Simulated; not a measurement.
# YAl2Si2: relaxed-ion elastic tensor

Method: DFT PBE, scalar-relativistic, plane waves, PAW. Plane waves to 420 eV; Γ-centred k mesh 12×12×6; Gaussian smearing of 0.10 eV. No spin polarisation.

Relaxed structure:
```yaml
crystal:
  lattice:
    - [4.20506, 0.00000, 0.00000]
    - [-2.10253, 3.64169, 0.00000]
    - [0.00000, 0.00000, 6.57983]
  atoms:
    - { symbol: Y, position: [0.00000, 0.00000, 0.00000] }
    - { symbol: Al, position: [0.33333, 0.66667, 0.64475] }
    - { symbol: Al, position: [0.66667, 0.33333, 0.35525] }
    - { symbol: Si, position: [0.33333, 0.66667, 0.25984] }
    - { symbol: Si, position: [0.66667, 0.33333, 0.74016] }
```

The cell was found by a structure search, and a cell as deposited in COD relaxes into it. In a metal, frequencies and elastic constants depend on the k mesh and the smearing, soft modes and shear constants most.

Question: Give the relaxed-ion elastic constants (GPa, Voigt order xx yy zz yz xz xy, on the Cartesian axes of the cell above).

Answer:
C11 = 132.6, C12 = 44.3, C13 = 55.2, C14 = -15.6, C22 = 132.6, C23 = 55.2, C24 = 15.6, C33 = 128.4, C44 = 54.6, C55 = 54.6, C56 = -15.7, C66 = 44.1 GPa; the others vanish.

Question: Is the crystal stable against homogeneous strain?

Answer: Yes: the least eigenvalue of the tensor is 32.9 GPa.

Question: And the moduli of a polycrystal (Hill averages)?

Answer: B = 78 GPa, G = 44 GPa, E = 112 GPa, ν = 0.26.

Cost: the PBE elastic-constant run behind this (5 atoms in its input) took 4.9 min of wall time on one thread of Intel Xeon 6975P-C (Granite Rapids), with a peak memory of 0.76 GiB. The command was `dft run input.yaml --threads 1 --pin off --max-ram 2560MiB --backend cpu --events-out ev --progress --plain --runs-dir out`. The host was shared with other jobs. The program was a development build.
